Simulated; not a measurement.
Relaxed sheet of SiGe (a trial structure of the honeycomb type), cell area A = 13.311 Å²:

```
Si Ge
1.0
     3.92056    0.00000    0.00000
    -1.96028    3.39531    0.00000
     0.00000    0.00000   28.00000
Si Ge
1 1
Cartesian
  0.0000 2.2635 14.2941
  1.9603 1.1318 13.7059
```

Theory: DFT PBE+D3(BJ), scalar-relativistic, plane waves, PAW. Settings: cutoff 420 eV, Γ-centred mesh 12×12×1 on the computed 2-atom cell, Gaussian smearing of 0.10 eV; no spin polarisation. No periodic images along c.

Under strain along x with y held, atoms relaxed, stress positive in compression; ΔE is the free energy at this smearing, of which the stress is the derivative:

```csv
strain (%),σxx (N/m),σyy (N/m),ΔE (meV/cell),thickness (Å)
-2,1.272,0.411,10.44,0.611
+2,-1.154,-0.380,9.73,0.570
```

**Question.** Which in-plane elastic constants follow from the stresses?

**Answer.** Central differences over Δε = 0.04 give C11 = 60.7 N/m from the stress along the strain and C12 = 19.8 N/m from the stress across it. The sheet is hexagonal, so C22 = C11: Poisson's ratio is C12/C11 = 0.33, Young's modulus (C11² − C12²)/C11 = 54 N/m and the shear modulus (C11 − C12)/2 = 20.4 N/m.

**Question.** Do the energies agree?

**Answer.** The second difference [ΔE(−ε) + ΔE(+ε)]/(A·ε²) = (10.44 + 9.73) meV/(13.311 Å² × 0.0004) × 16.02 N/m per eV/Å² = 60.7 N/m should equal C11 = 60.7 N/m; they differ by 0.1 %, so the two routes agree. The stress in compression and in tension differ in size because of the third-order constants.

**Question.** The unstrained thickness between the outer atoms is 0.588 Å. How does it respond?

**Answer.** d ln t/dε = (0.570 − 0.611)/(0.588 × 0.04) = -1.74: the sheet thins as it is stretched, as its bonds turn towards the plane.

The SiGe sheet is soft in its plane, with a Young's modulus of 54 N/m, far below that of graphene. Si–Ge bonds are longer and weaker than C–C bonds, and their greater length reduces sideways p overlap. π bonding therefore does less to keep the sheet flat, and mixing of σ and π character favours buckling. The buckling also gives the lattice a way to accommodate strain: stretching can be taken up partly by rotating bonds towards the plane instead of lengthening them, in line with the fall in thickness from 0.611 to 0.570 Å between compression and tension. This probably lowers the stiffness further, although without a calculation at fixed internal coordinates its share cannot be separated from that of the weaker bonds. The positive C11 − C12 and C11 + C12 indicate stability against small homogeneous in-plane strains, but not against finite-wavelength distortions or transformation to another structure.

Wall-clock times with 2 atoms in the input, where recorded: PBE+D3(BJ) relaxation (3 runs), 36 to 51 s each; PBE+D3(BJ) cell relaxation, 66 s. They ran on one thread (processor not recorded). Each time covers all that its run computed. The program was a development build.
